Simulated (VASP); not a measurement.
Crystal: MgTe2.

```xyz
3
Lattice="4.6869 0.0000 0.0000 0.0000 4.6869 0.0000 0.0000 0.0000 4.1728" Properties=species:S:1:pos:R:3 pbc="T T T"
Mg    2.3435    2.3435    2.0864
Te    0.0000    2.3435    0.0000
Te    2.3435    0.0000    0.0000
```

The cell was built by a generator and needn't be a form met in nature.

- Program: VASP 6.6.1
- Task: relaxation of cell and atoms
- Functional: BLYP
- Potentials or basis: VASP PAW PBE potentials, release 64 (Mg, Te)
- Cutoff: 600 eV
- k mesh: 6 × 6 × 7
- Occupations: fermi-dirac, width 0.05 eV
- Spin: no spin polarisation

At the start: pressure 2.8 GPa; volume 30.56 Å³/atom.

Question: How do energy, volume and symmetry change on relaxing?

Answer: Over 7 steps the energy falls by 18.3 meV/atom and the volume is 32.74 Å³/atom (+7.1 %); space group P4/mmm (No. 123, to 0.05 Å).

The path:
| step | energy change (eV) | largest force (eV/Å) | pressure (GPa) | volume (Å³) |
| --- | --- | --- | --- | --- |
| 1 | 0.0000 | 0.0000 | 2.84 | 91.67 |
| 2 | -0.0535 | 0.0000 | -0.32 | 99.04 |
| 3 | -0.0546 | 0.0000 | 0.03 | 98.04 |
| 4 | -0.0546 | 0.0000 | -0.02 | 98.17 |
| 5 | -0.0549 | 0.0000 | -0.03 | 98.27 |
| 6 | -0.0550 | 0.0000 | -0.04 | 98.36 |
| 7 | -0.0550 | 0.0000 | 0.00 | 98.21 |

Final structure:
```
CELL_PARAMETERS angstrom
4.79913 0.00000 0.00000
0.00000 4.79913 0.00000
0.00000 0.00000 4.26404
ATOMIC_POSITIONS crystal
Mg 0.50000 0.50000 0.50000
Te 0.00000 0.50000 0.00000
Te 0.50000 0.00000 0.00000
```

Caveat: the PAW data sets were made with another functional, which shifts forces and pressure a little.

The BLYP cell relaxation behind this (3 atoms in its input) took 3.6 min on one MPI rank of AMD EPYC 7R13 (Zen 3). The command was `mpirun -np 1 vasp_std > vasp.out`. The host was shared with other jobs.
